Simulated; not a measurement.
The cell is InGa₂N₃ as one 6-atom ordering (P3m1) on the zincblende lattice; cell and atoms were relaxed with r2SCAN. It is trigonal, P3m1 (No. 156); a = 3.293 Å, c = 8.140 Å in the conventional setting, 12.74 Å³ an atom. Ga has 4 N at 1.92–2.00 Å; Ga has 4 N at 1.94–2.00 Å; In has 4 N at 2.09–2.17 Å; N has 4 Ga at 1.94–2.00 Å; N has 3 Ga at 2.00 Å and 1 In at 2.17 Å; N has 1 Ga at 1.92 Å and 3 In at 2.09 Å.

```cif
data_structure
_symmetry_space_group_name_H-M 'P3m1'
_symmetry_Int_Tables_number 156
_cell_length_a 3.2930
_cell_length_b 3.2930
_cell_length_c 8.1398
_cell_angle_alpha 90.000
_cell_angle_beta 90.000
_cell_angle_gamma 120.000
_cell_volume 76.44
loop_
_atom_site_label
_atom_site_type_symbol
_atom_site_symmetry_multiplicity
_atom_site_Wyckoff_symbol
_atom_site_fract_x
_atom_site_fract_y
_atom_site_fract_z
_atom_site_occupancy
Ga1 Ga 1 a 0.00000 0.00000 0.99216 1
Ga2 Ga 1 c 0.66667 0.33333 0.67739 1
In1 In 1 b 0.33333 0.66667 0.33494 1
N1 N 1 c 0.66667 0.33333 0.91616 1
N2 N 1 b 0.33333 0.66667 0.60162 1
N3 N 1 a 0.00000 0.00000 0.22773 1
```

The questions ask for values computed with an electronic-structure code on this geometry. (Calculated; non-magnetic; the phase may be known or hypothetical.)

Given (12×12×4 mesh): PBE gives a direct gap of 0.48 eV at Γ.

Question: How does the gap change from PBE to PBE+SOC (12×12×4)?

Answer: With PBE+SOC the gap is 0.48 eV and direct, at Γ. The gap differs by 0.00 eV from PBE's.

Question: Estimate the gap with PBE0 on 6×6×2.

Answer: The PBE0 gap is direct at Γ: 2.24 eV. The gap differs by +1.76 eV from PBE's.

Question: Order these levels by the gap that they give, smallest first.
A. HSE06
B. PBE0
C. r2SCAN
D. PBE

Answer: D (0.48 eV), C (0.80 eV), A (1.57 eV), B (2.24 eV).

Only the levels marked +SOC include spin-orbit coupling.

The meshes of the hybrids are coarse, so their gaps aren't converged to the digits shown.

Run times: 7 timed runs behind this (inputs of 6 atoms) took 7.9 to 63 s of wall time each (median 53 s), on 4 threads of Arm Neoverse V1. Of these: PBE band structure, 7.9 s; r2SCAN single point, 13 s; PBE relaxation, 53 s; r2SCAN relaxation, 53 s; HSE06 single point, 60 s; PBE0 single point, 63 s. Launch command: `dft run input.yaml --threads 4 --pin off --max-ram 6451MiB --backend cpu --events-out ev --progress --plain --runs-dir out`. The times give a sense of scale, and aren't a controlled comparison. The hosts were shared with other jobs. The program was a development build.
